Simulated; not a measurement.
# IrO2 under strain: 193Ir nuclear quadrupole resonance

Cell: an entry of the Crystallography Open Database (COD), relaxed with PBE at fixed cell and then changed (z compressed by 2 %, ions relaxed).

```
Ir O
1.0
     4.49900    0.00000    0.00000
     0.00000    4.49900    0.00000
     0.00000    0.00000    3.08308
Ir O
2 4
Direct
  0.00000 0.00000 0.00000
  0.50000 0.50000 0.50000
  0.30607 0.30607 0.00000
  0.19393 0.80607 0.50000
  0.69393 0.69393 0.00000
  0.80607 0.19393 0.50000
```

Atom numbers follow the list; atoms alike are taken as one site, whose name carries the number of the first.

Level of theory: DFT, PBE, plane waves and PAW, scalar-relativistic, collinear spin, 420 eV cutoff, Γ-centred 10×10×15 k-points, Fermi–Dirac smearing 0.05 eV. Start moments as typed (μB): 1 on each Ir, none on the rest.

193Ir: I = 3/2, Q = 751.0 mb (year-2017 value). Static lattice, zero field.

Task: At which frequencies do the 193Ir NQR lines lie?

Result: For I = 3/2 there is one line, ν = (|C_Q|/2)(1 + η²/3)^½.

```
site  atoms  V_zz (10²¹ V/m²)  C_Q (MHz)     η  line frequencies (MHz)
  Ir   1, 2            -15.02       -273  0.32                   138.7
```

Task: And for Ir-191 (I = 3/2, Q = 816.0 mb) on Ir?

Result: C_Q scales with Q to -296 MHz, with lines at 150.7 MHz.

With no gap above 0.1 eV, as in a metal, the gradients can converge slowly in k. Spin–orbit coupling is left out, which by the program's warning shifts gradients at and beside heavy atoms such as Ir by some per cent, and by up to a factor of two. Semilocal functionals can leave a metal where correlation in the d or f shell opens a gap in the real compound, and that would change the values at and beside Ir. At this changed cell the PBE pressure is 15 GPa. The start moments die out, and the run ends without spin.

Timing: the run behind this (6 atoms in its input) took 58 s (wall time) on one thread of Intel Xeon 6975P-C (Granite Rapids), with a peak memory of 0.96 GiB. Command: `dft run input.yaml --threads 1 --pin off --max-ram 3072MiB --backend cpu --events-out ev --progress --plain --runs-dir out`. The host was shared with other jobs. The program was a development build.
